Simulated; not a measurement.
The cell is an ordered 4-atom cell of Sr2SeO on the rocksalt lattice (P4/mmm); cell and atoms were relaxed with r2SCAN. The symmetry is P4/mmm (No. 123, tetragonal); a = 4.132 Å, c = 5.851 Å in the conventional setting, 24.97 Å³ an atom. O has 6 Sr at 2.92–2.93 Å; Sr has 4 Se at 2.92 Å and 2 O at 2.93 Å; Se has 6 Sr at 2.92–2.93 Å; Sr has 4 O at 2.92 Å and 2 Se at 2.93 Å.

```yaml
crystal:
  lattice:
    - [4.13159, 0.00000, 0.00000]
    - [0.00000, 4.13159, 0.00000]
    - [0.00000, 0.00000, 5.85074]
  atoms:
    - { symbol: O, position: [0.00000, 0.00000, 0.00000] }
    - { symbol: Sr, position: [0.00000, 0.00000, 0.50000] }
    - { symbol: Se, position: [0.50000, 0.50000, 0.50000] }
    - { symbol: Sr, position: [0.50000, 0.50000, 0.00000] }
```

The questions ask for values computed with a plane-wave code on this geometry. These are computed values for a non-magnetic cell that may be hypothetical; none is a measurement.

Given (6×6×4 mesh): With PBE the gap is 1.99 eV and direct, at Γ.

**Question.** How does the gap change from PBE to PBE+SOC (6×6×4)?

**Answer.** With PBE+SOC the gap is 1.96 eV and direct, at Γ. The gap differs by -0.03 eV from PBE's.

**Question.** Estimate the gap with r2SCAN on 6×6×4.

**Answer.** The r2SCAN gap is direct at Γ: 2.42 eV. The gap differs by +0.43 eV from PBE's.

**Question.** Estimate the gap with HSE06 on 4×4×4.

**Answer.** The HSE06 gap is direct at Γ: 3.12 eV. The gap differs by +1.13 eV from PBE's.

**Question.** How does the gap change from PBE to PBE0 (4×4×4)?

**Answer.** With PBE0 the gap is 3.84 eV and direct, at Γ. The gap differs by +1.85 eV from PBE's.

**Question.** What does G0W0@PBE with 298 empty bands, a screening cutoff of 120 eV and a 4×4×2 mesh give?

**Answer.** 2.94 eV (PBE's gap over the path plus the quasiparticle shift read on the mesh). The quasiparticle gap on this mesh is 2.94 eV (direct at Γ), against 1.99 eV from PBE: +0.95 eV. Renormalisation factors Z lie between 0.68 and 0.80. No extrapolation in bands, cutoff or mesh was made for G0W0.

**Question.** Roughly how does the cost of the PBE+SOC run (6×6×4) compare with r2SCAN's (6×6×4)?

**Answer.** About 3 times as much (40 core-seconds against 13 core-seconds, on a shared machine).

**Question.** How do the levels compare, in gap and in cost?

**Answer.** Set against the finite-basis gap of 2.94 eV from G0W0@PBE (298 empty bands, 120 eV, 4×4×2), the closest functional is HSE06, which differs by +0.18 eV, at about 9 times r2SCAN's cost; G0W0 itself took about 12 times r2SCAN's cost. The others: r2SCAN -0.52, PBE0 +0.90, PBE -0.95 eV. The yardstick's own error is a tenth of an eV or more. r2SCAN covers 38 % of the step from PBE to HSE06, while HSE06 needs about 9 times r2SCAN's cost (on a coarser mesh). Spin-orbit coupling moves the least or the direct gap by up to 0.03 eV, so it can be left out where a tenth of an eV counts. Among these functionals the gap stays direct.

Only the levels marked +SOC include spin-orbit coupling.

The meshes of the hybrids are coarse, so their gaps aren't converged to the digits shown.
